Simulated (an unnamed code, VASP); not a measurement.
**Cross-check of BH2N (BN wire along [110], 8 atoms a period, H-terminated) between VASP and the unnamed code**

Aim: how closely do two programs agree when they are given the same cell, functional and k mesh? The cell is taken from a series of runs on this material, whose earlier steps may have relaxed, scaled, displaced or heated it; both programs get it as it stands.

Calculated with the unnamed code; plane waves, with VASP 6.6.1 beside it; PBE and r2SCAN.

### 1. The structure

The cell holds 16 atoms: 8 H, 4 B and 4 N. Cell: a = 12.648 Å, b = 11.326 Å, c = 2.626 Å, α = 90.0°, β = 90.0°, γ = 90.0°. Vacuum lies along a and b. The structure's axis is c.

Coordinates:

```cif
data_structure
_symmetry_space_group_name_H-M 'P 1'
_symmetry_Int_Tables_number 1
_cell_length_a 12.6480
_cell_length_b 11.3260
_cell_length_c 2.6262
_cell_angle_alpha 90.000
_cell_angle_beta 90.000
_cell_angle_gamma 90.000
_cell_volume 376.21
loop_
_atom_site_label
_atom_site_type_symbol
_atom_site_fract_x
_atom_site_fract_y
_atom_site_fract_z
_atom_site_occupancy
H1 H 0.41688 0.29562 0.00000 1
H2 H 0.26871 0.58977 0.50000 1
H3 H 0.26871 0.41026 0.50000 1
H4 H 0.58119 0.68716 0.50000 1
H5 H 0.58119 0.31287 0.50000 1
H6 H 0.41688 0.70441 0.00000 1
H7 H 0.73472 0.57226 0.00000 1
H8 H 0.73472 0.42778 0.00000 1
B9 B 0.46312 0.38857 0.00000 1
B10 B 0.32118 0.50002 0.50000 1
B11 B 0.61021 0.50002 0.50000 1
B12 B 0.46312 0.61147 0.00000 1
N13 N 0.54055 0.60878 0.50000 1
N14 N 0.54055 0.39125 0.50000 1
N15 N 0.39647 0.50002 0.00000 1
N16 N 0.68557 0.50002 0.00000 1
```

### 2. VASP: single point, PBE

With cell and atoms fixed, the geometry can't cause a difference; cores, projectors, grids and the points listed under the comparison can.

Lines of VASP's logs that name or quote its potential files are left out.

INCAR reads:

```
SYSTEM = BH2N
PREC = Accurate
ENCUT = 520
EDIFF = 1E-06
NELM = 120
ISMEAR = -1
SIGMA = 0.05
LREAL = .FALSE.
ALGO = Normal
GGA = PE
NBANDS = 36
LORBIT = 11
LWAVE = .FALSE.
LCHARG = .FALSE.
ISIF = 2
LASPH = .TRUE.
GGA_COMPAT = .FALSE.
EFERMI = MIDGAP
KPAR = 4
```

POSCAR reads:

```
BH2N
1.0
   12.6480000000      0.0000000000      0.0000000000
    0.0000000000     11.3260000000      0.0000000000
    0.0000000000      0.0000000000      2.6262097145
H B N
8 4 4
Direct
    0.4168833050      0.2956195400      0.0000000000
    0.2687144110      0.5897732960      0.5000000000
    0.2687144110      0.4102610860      0.5000000000
    0.5811912510      0.6871600755      0.5000000000
    0.5811912510      0.3128743065      0.5000000000
    0.4168833050      0.7044148420      0.0000000000
    0.7347235060      0.5722557180      0.0000000000
    0.7347235060      0.4277786640      0.0000000000
    0.4631201680      0.3885681470      0.0000000000
    0.3211777060      0.5000171910      0.5000000000
    0.6102118820      0.5000171910      0.5000000000
    0.4631201680      0.6114662350      0.0000000000
    0.5405468350      0.6087834010      0.5000000000
    0.5405468350      0.3912509810      0.5000000000
    0.3964704460      0.5000171910      0.0000000000
    0.6855715750      0.5000171910      0.0000000000
```

KPOINTS reads:

```
Automatic mesh
0
Gamma
1 1 31
0 0 0
```

The projector-augmented-wave data sets are H, B and N (PBE family, release 64).

Run with:

```sh
> mpirun -np 4 vasp_std
```

Numbers of over 12 decimals in the logs are rounded to 6 here.

What it wrote:

```text
[banner, memory and clock lines left out]
running    4 mpi-ranks, on    1 nodes
 distrk:  each k-point on    1 cores,    4 groups
 distr:  one band on    1 cores,    1 groups

 POSCAR found type information on POSCAR H B N
 POSCAR found :  3 types and      16 ions
 LDA part: xc-table for (Slater+PW92), standard interpolation
 POSCAR, INCAR and KPOINTS ok, starting setup
 FFT: planning ... GRIDC
 FFT: planning ... GRID_SOFT
 FFT: planning ... GRID
 WAVECAR not read
 entering main loop
       N       E                     dE             d eps       ncg     rms          rms(c)
DAV:   1     0.296275397103E+03    0.29628E+03   -0.14823E+04  1152   0.845E+02
DAV:   2    -0.551645817309E+02   -0.35144E+03   -0.32474E+03  1648   0.207E+02
DAV:   3    -0.103048492702E+03   -0.47884E+02   -0.47559E+02  1496   0.862E+01
DAV:   4    -0.104663512845E+03   -0.16150E+01   -0.16109E+01  1712   0.190E+01
DAV:   5    -0.104693785972E+03   -0.30273E-01   -0.30256E-01  1656   0.221E+00    0.161E+01
DAV:   6    -0.975754356805E+02    0.71184E+01   -0.10650E+01  1556   0.156E+01    0.811E+00
DAV:   7    -0.956445204083E+02    0.19309E+01   -0.30400E+00  1592   0.957E+00    0.418E+00
DAV:   8    -0.949839744640E+02    0.66055E+00   -0.11964E+00  1528   0.650E+00    0.113E+00
DAV:   9    -0.949140398480E+02    0.69935E-01   -0.27661E-01  1536   0.259E+00    0.801E-01
DAV:  10    -0.948579076808E+02    0.56132E-01   -0.45349E-02  1400   0.956E-01    0.394E-01
DAV:  11    -0.948306337363E+02    0.27274E-01   -0.35770E-02  1456   0.113E+00    0.328E-01
DAV:  12    -0.948377967349E+02   -0.71630E-02   -0.20418E-02  1328   0.719E-01    0.146E-01
DAV:  13    -0.948437331616E+02   -0.59364E-02   -0.80728E-03  1388   0.414E-01    0.158E-01
DAV:  14    -0.948473928971E+02   -0.36597E-02   -0.39036E-03  1316   0.298E-01    0.576E-02
DAV:  15    -0.948505138160E+02   -0.31209E-02   -0.65373E-04  1324   0.142E-01    0.338E-02
DAV:  16    -0.948522887100E+02   -0.17749E-02   -0.25438E-04  1328   0.705E-02    0.232E-02
DAV:  17    -0.948536376075E+02   -0.13489E-02   -0.21708E-04  1280   0.568E-02    0.126E-02
DAV:  18    -0.948537806319E+02   -0.14302E-03   -0.17389E-05  1464   0.253E-02    0.577E-03
DAV:  19    -0.948541532952E+02   -0.37266E-03   -0.90922E-05  1284   0.235E-02    0.433E-03
DAV:  20    -0.948541894723E+02   -0.36177E-04   -0.47217E-06  1424   0.855E-03    0.235E-03
DAV:  21    -0.948542115044E+02   -0.22032E-04   -0.29150E-06  1304   0.573E-03    0.220E-03
DAV:  22    -0.948542174533E+02   -0.59489E-05   -0.54869E-07  1112   0.370E-03    0.139E-03
DAV:  23    -0.948542227668E+02   -0.53135E-05   -0.65318E-07  1008   0.288E-03    0.691E-04
DAV:  24    -0.948542235430E+02   -0.77614E-06   -0.10309E-07  1128   0.137E-03
   1 F= -.94854224E+02 E0= -.94854223E+02  d E =-.421416E-06
```

Parts of OUTCAR (step 2):

```text
ion  position               nearest neighbor table
   1  0.417  0.296  0.000-   9 1.20
   2  0.269  0.590  0.500-  10 1.21
   3  0.269  0.410  0.500-  10 1.21
   4  0.581  0.687  0.500-  13 1.03
   5  0.581  0.313  0.500-  14 1.03
   6  0.417  0.704  0.000-  12 1.20
   7  0.735  0.572  0.000-  16 1.03
   8  0.735  0.428  0.000-  16 1.03
   9  0.463  0.389  0.000-   1 1.20  15 1.52  14 1.64  14 1.64
  10  0.321  0.500  0.500-   2 1.21   3 1.21  15 1.62  15 1.62
  11  0.610  0.500  0.500-  13 1.51  14 1.51  16 1.62  16 1.62
  12  0.463  0.611  0.000-   6 1.20  15 1.52  13 1.64  13 1.64
  13  0.541  0.609  0.500-   4 1.03  11 1.51  12 1.64  12 1.64
  14  0.541  0.391  0.500-   5 1.03  11 1.51   9 1.64   9 1.64
  15  0.396  0.500  0.000-   9 1.52  12 1.52  10 1.62  10 1.62
  16  0.686  0.500  0.000-   8 1.03   7 1.03  11 1.62  11 1.62

  LATTYP: Found a simple orthorhombic cell.
 ALAT       =     2.6262097145
 B/A-ratio  =     4.3126791960
 C/A-ratio  =     4.8160662609

 Subroutine GETGRP returns: Found  4 space group operations
 (whereof  2 operations were pure point group operations)

The static configuration has the point symmetry C_1h.
 The point group associated with its full space group is C_2v.

 Found     16 irreducible k-points:

   k-points           NKPTS =     16   k-points in BZ     NKDIM =     16   number of bands    NBANDS=     36

   dimension x,y,z NGX =    96 NGY =   84 NGZ =   20
   dimension x,y,z NGXF=   192 NGYF=  168 NGZF=   40

   ENCUT  =  520.0 eV  38.22 Ry    6.18 a.u.  23.52 21.06  4.88*2*pi/ulx,y,z

   NELECT =      40.0000    total number of electrons

 k-points in reciprocal lattice and weights: Automatic mesh
   0.00000000  0.00000000  0.00000000       0.032
   0.00000000  0.00000000  0.03225806       0.065
   0.00000000  0.00000000  0.06451613       0.065
   0.00000000  0.00000000  0.09677419       0.065
   0.00000000  0.00000000  0.12903226       0.065
   0.00000000  0.00000000  0.16129032       0.065
   0.00000000  0.00000000  0.19354839       0.065
   0.00000000  0.00000000  0.22580645       0.065
   0.00000000  0.00000000  0.25806452       0.065
[...]
0.00000000  0.00000000  0.45161290       0.065
   0.00000000  0.00000000  0.48387097       0.065

 average (electrostatic) potential at core
       1 -36.9422       2 -35.3598       3 -35.3598       4 -42.5880       5 -42.5880
       6 -36.9422       7 -44.4992       8 -44.4992       9 -33.9531      10 -31.6782
      11 -36.6520      12 -33.9531      13 -71.9523      14 -71.9523      15 -69.5516
      16 -74.3577

 E-fermi :  -1.9070

 k-point     1 :       0.0000    0.0000    0.0000
  band No.  band energies     occupation
    ...
     16      -4.9978      2.00000
     17      -4.6605      2.00000
     18      -3.4822      2.00000
     19      -3.2542      2.00000
     20      -2.7888      2.00000
     21      -1.2300      0.00000
     22      -0.3632      0.00000
     23       0.2517      0.00000
     24       1.5250      0.00000
     25       1.6717      0.00000
    ...

 k-point     2 :       0.0000    0.0000    0.0323
  band No.  band energies     occupation
    ...
     16      -4.9930      2.00000
     17      -4.6500      2.00000
     18      -3.4850      2.00000
     19      -3.3130      2.00000
     20      -2.7848      2.00000
     21      -1.2134      0.00000
     22      -0.3455      0.00000
     23       0.2749      0.00000
     24       1.5433      0.00000
     25       1.6938      0.00000
    ...

 k-point     3 :       0.0000    0.0000    0.0645
  band No.  band energies     occupation
    ...
     16      -4.9860      2.00000
     17      -4.6247      2.00000
     18      -3.5643      2.00000
     19      -3.4101      2.00000
     20      -2.7735      2.00000
     21      -1.1656      0.00000
     22      -0.2924      0.00000
     23       0.3425      0.00000
     24       1.5972      0.00000
     25       1.7596      0.00000
    ...

  Total       -0.9418977      0.2473503     -0.0740919      0.0000000      0.0000000      0.0000000
  in kB       -4.0113125      1.0534048     -0.3155394      0.0000000      0.0000000      0.0000000
  external PRESSURE =      -1.0911491 kB  Pullay stress =       0.0000000 kB

  energy-cutoff  :      520.00
  volume of cell :      376.21
      direct lattice vectors                 reciprocal lattice vectors
    12.648000000  0.000000000  0.000000000     0.079063884  0.000000000  0.000000000
     0.000000000 11.326000000  0.000000000     0.000000000  0.088292425  0.000000000
     0.000000000  0.000000000  2.626209714     0.000000000  0.000000000  0.380776902

 POSITION                                       TOTAL-FORCE (eV/Angst)
 -----------------------------------------------------------------------------------
      5.27274      3.34819      0.00000        -0.006243     -0.031115      0.000000
      3.39870      6.67977      1.31310        -0.009868      0.018125      0.000000
      3.39870      4.64662      1.31310        -0.009868     -0.018125      0.000000
      7.35091      7.78278      1.31310        -0.006159     -0.005439      0.000000
      7.35091      3.54361      1.31310        -0.006159      0.005439      0.000000
      5.27274      7.97820      0.00000        -0.006243      0.031115      0.000000
      9.29278      6.48137      0.00000        -0.005073     -0.000470      0.000000
      9.29278      4.84502      0.00000        -0.005073      0.000470      0.000000
      5.85754      4.40092      0.00000         0.002332      0.014447      0.000000
      4.06226      5.66319      1.31310         0.013431      0.000000      0.000000
      7.71796      5.66319      1.31310         0.018344      0.000000      0.000000
      5.85754      6.92547      0.00000         0.002332     -0.014447      0.000000
      6.83684      6.89508      1.31310         0.010746      0.062400      0.000000
      6.83684      4.43131      1.31310         0.010746     -0.062400      0.000000
      5.01456      5.66319      0.00000        -0.019687      0.000000      0.000000
      8.67111      5.66319      0.00000         0.016439      0.000000      0.000000
 -----------------------------------------------------------------------------------
    total drift:                               -0.000285     -0.000000      0.000000

  FREE ENERGIE OF THE ION-ELECTRON SYSTEM (eV)
  ---------------------------------------------------
  free  energy   TOTEN  =       -94.8542235430 eV

  energy  without entropy=      -94.8542231215  energy(sigma->0) =      -94.85422333

 total charge
# of ion       s       p       d       tot
------------------------------------------
    1        0.629   0.020   0.000   0.650
    2        0.623   0.019   0.000   0.642
    3        0.623   0.019   0.000   0.642
    4        0.644   0.079   0.000   0.723
    5        0.644   0.079   0.000   0.723
    6        0.629   0.020   0.000   0.650
    7        0.637   0.079   0.000   0.716
    8        0.637   0.079   0.000   0.716
    9        0.690   1.309   0.000   1.998
   10        0.684   1.309   0.000   1.994
   11        0.679   1.347   0.000   2.026
   12        0.690   1.309   0.000   1.998
   13        1.224   2.730   0.000   3.954
   14        1.224   2.730   0.000   3.954
   15        1.210   2.725   0.000   3.935
   16        1.230   2.741   0.000   3.971
--------------------------------------------------
tot         12.698  16.593   0.000  29.291

[... 3 further parts left out ...]
```

### 3. The unnamed code: single point, PBE

The unnamed code runs on its PAW soft_1 files.

The same cell, functional, mesh and smearing now go to the unnamed code, which takes its cutoff from its data sets.

input.yaml reads:

```yaml
crystal:
  lattice:
    - [12.648, 0.0, 0.0]
    - [0.0, 11.326, 0.0]
    - [0.0, 0.0, 2.6262097145]
  atoms:
    - { symbol: H, position: [0.416883305, 0.29561954, 0.0] }
    - { symbol: B, position: [0.463120168, 0.388568147, 0.0] }
    - { symbol: H, position: [0.268714411, 0.589773296, 0.5] }
    - { symbol: H, position: [0.268714411, 0.410261086, 0.5] }
    - { symbol: B, position: [0.321177706, 0.500017191, 0.5] }
    - { symbol: "N", position: [0.540546835, 0.608783401, 0.5] }
    - { symbol: "N", position: [0.540546835, 0.391250981, 0.5] }
    - { symbol: H, position: [0.581191251, 0.687160075, 0.5] }
    - { symbol: H, position: [0.581191251, 0.312874306, 0.5] }
    - { symbol: B, position: [0.610211882, 0.500017191, 0.5] }
    - { symbol: "N", position: [0.396470446, 0.500017191, 0.0] }
    - { symbol: H, position: [0.416883305, 0.704414842, 0.0] }
    - { symbol: B, position: [0.463120168, 0.611466235, 0.0] }
    - { symbol: "N", position: [0.685571575, 0.500017191, 0.0] }
    - { symbol: H, position: [0.734723506, 0.572255718, 0.0] }
    - { symbol: H, position: [0.734723506, 0.427778664, 0.0] }
kpoints:
  mp_grid: { grid: [1, 1, 31] }
  band_path: { path: ["Γ", Z], npoints: 90 }
scf:
  occupations: { method: fermi_dirac, width: 0.05 }
hamiltonian:
  xc: pbe
  pseudopotentials: { kind: paw, paw: { folder: soft_1 } }
output:
  dos: { e_range: [-5, 4] }
  write_potential: true
  write_density: true
  volumetric_format: npy
```

Run with:

```sh
> dft run input.yaml --threads 4 --pin off --max-ram 16384MiB --backend cpu --events-out ev --progress --plain --runs-dir out
```

What it wrote:

```text
Engine: dft, x86_64-unknown-linux-gnu
Pseudopotentials: kind: paw
Pseudopotential: H, paw, valence charge 1, recommended cutoff 420 eV (normal), soft_1/H.paw
Pseudopotential: B, paw, valence charge 3, recommended cutoff 420 eV (normal), soft_1/B.paw
Pseudopotential: N, paw, valence charge 5, recommended cutoff 420 eV (normal), soft_1/N.paw
Functional definition: PBE
  parameter kappa = 0.804
  parameter beta = 0.066725
  exchange = pbe_x(kappa = kappa, mu = beta*pi^2/3)
  correlation = pbe_c(beta = beta)
Crystal: 16 atoms, lattice volume = 376.208 Å³
Basis set: ecut = 420 eV, 7383 PW (Γ)
Bands: 36, of which v1, the nominal top of the filled ones, is band 20 counted from 1 (19 counted from 0)
Symmetry: 4 space group operations
Space group: Pmm2 (ITA 25), of the structure as read, at distance tolerance 7.2e-5 Å
k-points: 16 of 31
Non-local potential: H, projectors of the file, l = 0: 2, l = 1: 1
Non-local potential: B, projectors of the file, l = 0: 2, l = 1: 2, l = 2: 1
Non-local potential: N, projectors of the file, l = 0: 2, l = 1: 2, l = 2: 1
PAW form: soft (Blöchl's): semilocal exchange-correlation on the pseudo side does not see the compensation charge
PAW one-centre angular grid: H, 110 points (default); XC on 64 Gauss nodes
PAW one-centre angular grid: B, 110 points (default); XC on 64 Gauss nodes
PAW one-centre angular grid: N, 110 points (default); XC on 64 Gauss nodes
Initial density: superposition of atomic densities (neutral atoms: chi_scale 0, normalization atom)
Initial wavefunctions: pseudopotential atomic-orbital guess
Functional: x = pbe(κ = 0.804, μ = 0.219515), c = pbe(β = 0.066725)
SCF iter   1: F=—  HF=-2303.550732 eV  |F-HF|=—  |Δ(HF+E_count)|=         —  Δρ=7.55e-2  dr2=2.63e1  ethr=3.10e-3  ⟨swp⟩=8.4  Hψ=3396  notcnv=0  defer=19
preconditioner: auto → Resta (q_TF=auto, 1.878 Å⁻¹)  ε∞=1.5  [insulator: Δε(μ)=8.017 eV  Ē_g=17.273 eV  σ=0.050 eV  W_gap=1.00  n_scr=40 (ndim 8)  ℏωp=12.1 eV  f_vac=0.607  D(μ)=0.00/eV (n_scr^D=0)  ε∞_Penn≈1.5  vacuum switching on, ρ_ref=2.2e-2 e/Å³]
SCF iter   2: F=—  HF=-2294.871974 eV  |F-HF|=—  |Δ(HF+E_count)|=    8.68e0  Δρ=3.38e-2  dr2=2.72e0  ethr=3.10e-3  ⟨swp⟩=4.1  Hψ=1490  notcnv=0  defer=164
SCF iter   3: F=—  HF=-2294.172547 eV  |F-HF|=—  |Δ(HF+E_count)|=   6.99e-1  Δρ=1.30e-2  dr2=4.48e-1  ethr=3.10e-3  ⟨swp⟩=2.9  Hψ=1004  notcnv=0  defer=166
SCF iter   4: F=—  HF=-2294.078157 eV  |F-HF|=—  |Δ(HF+E_count)|=   9.44e-2  Δρ=3.27e-3  dr2=2.81e-2  ethr=1.12e-3  ⟨swp⟩=4.0  Hψ=1101  notcnv=0  defer=166
SCF iter   5: F=—  HF=-2294.073931 eV  |F-HF|=—  |Δ(HF+E_count)|=   4.23e-3  Δρ=8.06e-4  dr2=1.40e-3  ethr=7.03e-5  ⟨swp⟩=2.2  Hψ=832  notcnv=0  defer=166
SCF iter   6: F=—  HF=-2294.074243 eV  |F-HF|=—  |Δ(HF+E_count)|=   3.12e-4  Δρ=2.60e-4  dr2=2.15e-4  ethr=3.50e-6  ⟨swp⟩=2.0  Hψ=730  notcnv=0  defer=166
SCF iter   7: F=—  HF=-2294.074260 eV  |F-HF|=—  |Δ(HF+E_count)|=   1.71e-5  Δρ=7.66e-5  dr2=1.40e-5  ethr=5.38e-7  ⟨swp⟩=2.0  Hψ=728  notcnv=0  defer=166
SCF iter   8: F=—  HF=-2294.074233 eV  |F-HF|=—  |Δ(HF+E_count)|=   2.68e-5  Δρ=2.30e-5  dr2=1.15e-6  ethr=3.50e-8  ⟨swp⟩=2.0  Hψ=818  notcnv=0  defer=166
SCF iter   9: F=—  HF=-2294.074234 eV  |F-HF|=—  |Δ(HF+E_count)|=   7.78e-7  Δρ=7.29e-6  dr2=1.47e-7  ethr=2.87e-9  ⟨swp⟩=2.0  Hψ=696  notcnv=0  defer=166
SCF iter  10: F=-2294.074234 eV  HF=-2294.074234 eV  |F-HF|=5.45e-9  |Δ(HF+E_count)|=   3.75e-8  Δρ=2.04e-6  dr2=9.23e-9  ethr=2.50e-10  ⟨swp⟩=22.7  Hψ=5060  notcnv=0
SCF 1 converged in 10 iterations: F = -2294.074234 eV  dr2 = 9.23e-9
  greatest PAW one-centre occupation: 0.799 electrons in one spin orbital (limit 2), on the N atom at site 13 (counted from 0), in its partial waves of l = 0
NSCF: frozen V_eff on 91 k-points
WARN: The output density's exchange-correlation potential varies sharply where the density is thin. Do not read a vacuum level from v_tot or v_xc, or from such a field of the output density. On a cell that repeats whose density bears no net charge and no dipole along the vacuum's axis use v_es (v_loc + v_h of the components); under efield.dipole_correction with no amplitude use v_es + v_field, which holds any externa [...]
SCF converged after 10 iterations
Free energy (F): -2294.074234 eV
Harris-Foulkes:  -2294.074234 eV  (|F-HF|=5.45e-9)
Internal energy: -2294.074234 eV  (E = F + TS)
E sigma→0 (E₀):  -2294.074234 eV
Entropy (-TS):   -0.000000 eV (-0.000 meV/atom)
Fermi energy:    -1.385083 eV
--- Per-component energies (eV) ---
  E_band       = -398.749386
  E_kinetic    = 832.867871
  E_local      = -9553.256945  (includes V_loc(G=0)·N_el)
  E_nonlocal   = 175.723880
  E_hartree    = 4396.592726
  E_xc         = -440.204260
  E_vxc        = -547.319551  (∫ρ·V_xc dr)
  E_paw        = -831.673747  (= ΣΔE_a)
  E_vpaw       = -99.945078  (= ΣTr[D̂ρ^β])
  E_aug_tail   = -0.004844  (compensation charges beyond the density's cutoff)
  E_ewald      = 3125.881085
  E_smearing   = -0.000000  (= −TS)
  E_closure    = -0.000000  (closes the sum)
  Σ components = -2294.074234   (vs F -2294.074234, Δ=0.00e0)
--- Band table (eV; the first three rows and the last of 16) ---
  k-point 0: bands = [... 16 lower, -4.1391, -2.9648, -2.7360, -2.2694, -0.7056, 0.1626, 0.7750, 2.0491, ... 12 higher]
  k-point 1: bands = [... 16 lower, -4.1287, -2.9678, -2.7946, -2.2654, -0.6890, 0.1803, 0.7981, 2.0674, ... 12 higher]
  k-point 2: bands = [... 16 lower, -4.1035, -3.0473, -2.8916, -2.2542, -0.6412, 0.2334, 0.8659, 2.1213, ... 12 higher]
  k-point 15: bands = [... 16 lower, -4.3405, -3.6468, -3.4369, -2.1817, 2.7604, 3.1367, 3.4571, 3.8978, ... 12 higher]
```

Run time: 17 s. Hardware: 4 threads of Intel Xeon Platinum 8488C (Sapphire Rapids), shared host; peak memory 1 GiB.

Reading the cycles: dr2 is the Hartree energy of the density residual (eV), the measure of convergence; HF is the Harris–Foulkes estimate of the energy, which meets the free energy F at convergence.

### 4. Comparison

Known differences besides the potentials themselves: the cutoff is 420 eV in the unnamed code and 520 eV in VASP. Total energies have different zeros and are not compared.

Both answers:

```csv
quantity,unnamed code,VASP,difference
gap on the k mesh (eV),1.445,1.440,+0.005
```

A gap on the mesh is an upper bound, since the band edges may lie between its points.

[end of part 1 of 2]

[Lines on the potential files, build, host, timing and source positions are cut from VASP's logs without a mark.]

[Logs are printed without paths, hosts, clocks, repeated set-up lines and the standing remarks that a program may print on its own settings, such as how far it seeks lower states.]

[Hosts, paths, dates, database ids (printed as entryN), source tags and the programs' standing remarks are cut or masked in the printed files.]

[VASP runs that did not converge can be left out without a line of their own.]
